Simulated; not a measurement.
**ZnCu$_{2}$SnS$_{4}$ single point**

The input, for the program (plane waves, PAW):

```yaml
crystal:
  lattice:
    - [-2.776653, 8.13638, 5.48939]
    - [5.393157, 0.024314, -0.116748]
    - [2.825281, 2.598582, -5.294421]
  atoms:
    - { symbol: Cu, position: [0.002348, 0.991591, 0.001105], spin: 1.0 }
    - { symbol: Cu, position: [0.49834, 0.99284, 0.497291], spin: 1.0 }
    - { symbol: Cu, position: [0.380034, 0.241035, 0.881727], spin: 1.0 }
    - { symbol: Cu, position: [0.87997, 0.240092, 0.382246], spin: 1.0 }
    - { symbol: Zn, position: [0.128392, 0.755518, 0.621307] }
    - { symbol: Zn, position: [0.624585, 0.748785, 0.135328] }
    - { symbol: Sn, position: [0.250989, 0.493509, 0.251237] }
    - { symbol: S, position: [0.749604, 0.482281, 0.759248] }
    - { symbol: Sn, position: [0.180826, 0.887892, 0.916193] }
    - { symbol: S, position: [0.688541, 0.896736, 0.415366] }
    - { symbol: S, position: [0.058464, 0.117052, 0.32142] }
    - { symbol: S, position: [0.555926, 0.101252, 0.806877] }
    - { symbol: S, position: [0.437564, 0.374997, 0.187908] }
    - { symbol: S, position: [0.944245, 0.370466, 0.682053] }
    - { symbol: S, position: [0.314204, 0.637691, 0.564832] }
    - { symbol: S, position: [0.814954, 0.624828, 0.074716] }
kpoints:
  mp_grid: { grid: [2, 4, 3], shift: [0.5, 0.5, 0.5] }
magnetization:
  spin_polarized: true
scf:
  occupations: { method: fermi_dirac }
  lower_state_search: "off"
  max_iter: 200
hamiltonian:
  pseudopotentials: { kind: paw }
  xc: pbe
basis:
  ecutwfc: 420
  fft_grid_basis: typed
output:
  forces: true
  stress: true
  eigenvalues: true
  bader: true
  populations: true
  elf: true
  write_potential: true
  volumetric_format: npy
  dos:
    e_range: [-12, 8]
    de: 0.05
    projected: { site_lists: { Cu: [Cu], S: [S], Sn: [Sn], Zn: [Zn] } }
    method: { smearing: { sigma: 0.1, scheme: gaussian } }
checkpoint:
  read: saved_state
```

The saved state is an earlier solution for the same cell, perhaps on another mesh. The state carries no moments; the state need not be the lowest.

Parts of the output:

```
Magnetization: 0.0000 μB (88.0000 up, 88.0000 down)
Absolute magnetization: 0.0000 μB (∫|ρ↑−ρ↓|, with the PAW one-centre terms)
Spin contamination: 0.0000 ħ² per cell (⟨S²⟩ above its minimum at these occupations)
Per-site moments (μB) at R_I (Å): [(1.062e-6, 0.9341), (-3.536e-7, 0.9229), (1.578e-6, 0.9575), (-3.652e-7, 0.9317), (5.181e-7, 0.9061), (1.430e-7, 0.9111), (-2.656e-8, 0.9670), (1.066e-6, 0.9816), (1.768e-6, 0.9275), (-2.010e-7, 0.9111), (6.370e-7, 0.9061), (-5.224e-8, 0.9287), (6.567e-7, 0.9304), (4.179e-7, 0.9341), (6.378e-7, 0.9229), (1.251e-6, 0.9376)]
Free energy (F): -52402.7901 eV
Harris-Foulkes:  -52402.7901 eV  (|F-HF|=1.62e-9)
Internal energy: -52402.5488 eV  (E = F + TS)
E sigma→0 (E₀):  -52402.6695 eV
Entropy (-TS):   -0.2413 eV (-15.080 meV/atom)
Fermi energy:    8.6820 eV
--- Per-component energies (eV) ---
  E_band       = -2147.0948
  E_kinetic    = 2701.4513
  E_local      = -30555.8976  (includes V_loc(G=0)·N_el)
  E_nonlocal   = 2965.4506
  E_hartree    = 13784.4937
  E_xc         = -2176.2474
  E_vxc        = -1460.4070  (∫ρ·V_xc dr)
  E_paw        = -23391.2829  (= ΣΔE_a)
  E_vpaw       = -3366.6877  (= ΣTr[D̂ρ^β])
  E_aug_tail   = 0.0004  (compensation charges beyond the density's cutoff)
  E_ewald      = -15730.5168
  E_smearing   = -0.2413  (= −TS)
--- Forces (eV/Å), atoms counted from 1 ---
  atom   1  Cu     1.5462    -1.3874    -1.5636
  atom   2  Cu    -0.2054     0.4566     0.2337
  atom   3  Cu     1.0412     1.3895     1.4117
  atom   4  Cu     0.1717    -0.1247    -0.1018
  atom   5  Zn    -2.7119    -1.4282     1.4500
  atom   6  Zn    -0.6351     0.1385     0.3083
  atom   7  Sn    -1.3500     2.0607    -2.0068
  atom   8  S      0.1532     0.0468     0.3367
  atom   9  Sn     3.0932    -0.9039     1.0942
  atom  10  S      0.5366     0.3942    -1.0175
  atom  11  S     -0.5887    -1.6556     0.0095
  atom  12  S      0.8391    -0.8708    -0.0919
  atom  13  S     -1.3938     0.9025     0.8046
  atom  14  S     -0.3061    -0.0694    -0.2539
  atom  15  S     -0.1980     0.8382    -0.7052
  atom  16  S      0.0077     0.2132     0.0919
--- Stress (GPa, compression-positive) ---
       10.3985      -0.7420       1.6251
       -0.7420      10.7627      -3.4304
        1.6251      -3.4304      10.6567
  P = ⅓ Tr σ = 10.6060 GPa (106.060 kbar)
--- Löwdin populations: 16 sites ---
  site symbol       q [e]    m [muB]
     0     Cu     18.3440     0.0000
     1     Cu     18.3389     0.0000
     2     Cu     18.3689     0.0000
     3     Cu     18.3161     0.0000
     4     Zn     10.7034     0.0000
     5     Zn     10.6985     0.0000
     6     Sn     13.3500     0.0000
     7      S      5.7363     0.0000
     8     Sn     14.6418     0.0000
     9      S      6.5836     0.0000
    10      S      6.6181     0.0000
    11      S      6.5496     0.0000
    12      S      6.6297     0.0000
    13      S      6.5482     0.0000
    14      S      6.6216     0.0000
    15      S      6.5475     0.0000
  spilling = 0.0080 (of n_electrons = 176.0000)
--- Bader charges: 16 sites ---
  site symbol  charge [e]  shift [e]    m [muB]
     0     Cu      0.2962     0.0006     0.0000
     1     Cu      0.5229     0.0007     0.0000
     2     Cu      0.3055     0.0010     0.0000
     3     Cu      0.5384     0.0009     0.0000
     4     Zn      0.5745     0.0047     0.0000
     5     Zn      0.8673     0.0056     0.0000
     6     Sn      1.0805     0.0029     0.0000
     7      S      0.1852     0.0002     0.0000
     8     Sn      0.2333     0.0014     0.0000
     9      S     -0.5532     0.0025     0.0000
    10      S     -0.8002     0.0036     0.0000
    11      S     -0.5448     0.0017     0.0000
    12      S     -0.8136     0.0027     0.0000
    13      S     -0.5431     0.0012     0.0000
    14      S     -0.8043     0.0021     0.0000
    15      S     -0.5447     0.0006     0.0000
```

Origin: a cell with a point defect, so it need not be a known compound. Caveats: the k mesh is coarse if the cell is a metal; atoms or cell far from equilibrium.

Timing: the run behind this (16 atoms in its input) took 4.5 min (wall time) on 2 threads (processor not recorded). The program was a development build.
